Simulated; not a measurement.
# Si3Mo5: Coordination and ⁹⁷Mo quadrupole coupling

Cell: a COD entry, ions relaxed with PBE at fixed cell.

Space group I4/mcm (No. 140); a = 9.6200, c = 4.9000 Å.

| site | Wyckoff | site symmetry | x | y | z |
| --- | --- | --- | --- | --- | --- |
| Si1 | 4a | 422 | 0.0000 | 0.0000 | 0.2500 |
| Si3 | 8h | m.2m | 0.6674 | 0.1674 | 0.5000 |
| Mo7 | 4b | -42m | 0.5000 | 0.0000 | 0.7500 |
| Mo9 | 16k | m.. | 0.0767 | 0.2240 | 0.0000 |

One atom of each set is listed; the run and its k-mesh use a cell of 16 atoms with edges of 7.23, 7.23, 7.23 Å.

All values are calculated (DFT, r2SCAN, plane waves and PAW (field gradients read without the response of the frozen cores, which leaves them typically 4 to 6 % off), scalar-relativistic, 500 eV cutoff, Γ-centred 8×8×8 k-points, Fermi–Dirac smearing 0.05 eV), not measured.

Q(⁹⁷Mo) = 255.0 mb.

**Question.** Rank these Mo sites by |C_Q|, smallest first.
A. Mo9: 6 Si at 2.52–2.80 Å, 9 Mo at 2.71–3.22 Å
B. Mo7: 10 Mo at 2.45–3.02 Å, 4 Si at 2.59 Å

**Answer.** B (10.7 MHz, η = 0.00), A (26.8 MHz, η = 0.76).

An axis of threefold or higher order runs through Mo7, so V_zz lies along it and η is zero.

The run finds no gap above 0.1 eV (a metal, or nearly one), so the gradients can move by 10 % or more with the k-mesh. Without spin–orbit coupling (the program notes it for Mo) the gradients can shift by some per cent, and by up to a factor of two, as the program warns.

Time and hardware: the run behind this (16 atoms in its input) took 1.7 min on one thread of AMD EPYC 9R14 (Zen 4), with a peak memory of 1.8 GiB. Command: `dft run input.yaml --threads 1 --pin off --max-ram 3072MiB --backend cpu --events-out ev --progress --plain --runs-dir out`. The host was shared with other jobs. The program was a development build.
